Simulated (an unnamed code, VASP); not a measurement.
## AlGa3N4: VASP beside the unnamed code

INCAR

```
SYSTEM = AlGa3N4
PREC = Accurate
ENCUT = 520
EDIFF = 1E-7
ISMEAR = 0
SIGMA = 0.1
LREAL = .False.
LASPH = .True.
NELM = 60
ALGO = Normal
ISIF = 2
LWAVE = .False.
LCHARG = .False.
GGA = PE
NBANDS = 41
```

KPOINTS

```
regular mesh
0
Gamma
  4 4 6
  0 0 0
```

The input POSCAR:

```
AlGa3N4
1.0
    3.4125815900     -4.8261191700      0.0000000000
    3.4125815900      4.8261191700      0.0000000000
    0.0000000000      0.0000000000      3.4125815900
Al Ga N
1 3 4
Direct
    0.0000000000      0.0000000000      0.5000000000
    0.0000000000      0.5000000000      0.0000000000
    0.5000000000      0.0000000000      0.0000000000
    0.5000000000      0.5000000000      0.5000000000
    0.7500000000      0.7500000000      0.0000000000
    0.2500000000      0.2500000000      0.0000000000
    0.7500000000      0.2500000000      0.5000000000
    0.2500000000      0.7500000000      0.5000000000
```

Input for the unnamed code:

```yaml
crystal:
  lattice:
    - [3.41258159, -4.82611917, 0.0]
    - [3.41258159, 4.82611917, 0.0]
    - [0.0, 0.0, 3.41258159]
  atoms:
    - { symbol: Al, position: [0.0, 0.0, 0.5] }
    - { symbol: Ga, position: [0.0, 0.5, 0.0] }
    - { symbol: Ga, position: [0.5, 0.0, 0.0] }
    - { symbol: Ga, position: [0.5, 0.5, 0.5] }
    - { symbol: "N", position: [0.75, 0.75, 0.0] }
    - { symbol: "N", position: [0.25, 0.25, 0.0] }
    - { symbol: "N", position: [0.75, 0.25, 0.5] }
    - { symbol: "N", position: [0.25, 0.75, 0.5] }
basis:
  ecutwfc: 420
kpoints:
  mp_grid: { grid: [4, 4, 6] }
hamiltonian:
  xc: pbe
scf:
  occupations: { method: gaussian, width: 0.1 }
  lower_state_search: "off"
output:
  forces: true
  stress: true
  eigenvalues: true
```

Alike in both runs: task single point; functional PBE; k mesh 4 × 4 × 6; occupations gaussian, width 0.1 eV; no spin polarisation.

```csv
,VASP,unnamed code
version,VASP 6.6.1,unnamed code
potentials or method,"VASP PAW PBE potentials, release 64 (Al, Ga_d, N)","scalar-relativistic, plane waves, PAW"
plane-wave cutoff (eV),520,420
valence electrons in the cell,62,62
```

```csv
,VASP,unnamed code,unnamed code less VASP
gap on the k mesh at the Fermi level (eV),none,none,-
rms of the force components (eV/Å),0.177,0.174,-0.0036
```

Atom by atom the forces differ by 0.004 eV/Å (rms over components). A gap of «none» marks a metal or a gap that the smearing closes.

Run times:

- unnamed code: 6.6 s of wall time on 1 thread of an Arm Neoverse V1, started by `dft run input.yaml --threads 1 --pin off --max-ram 2560MiB --backend cpu --events-out ev --progress --plain --runs-dir out`.

Each time is that of a single run on a shared host, so it is rough. A run may also have computed things that aren't shown. The unnamed code was a development build. These times show the scale of the cost.
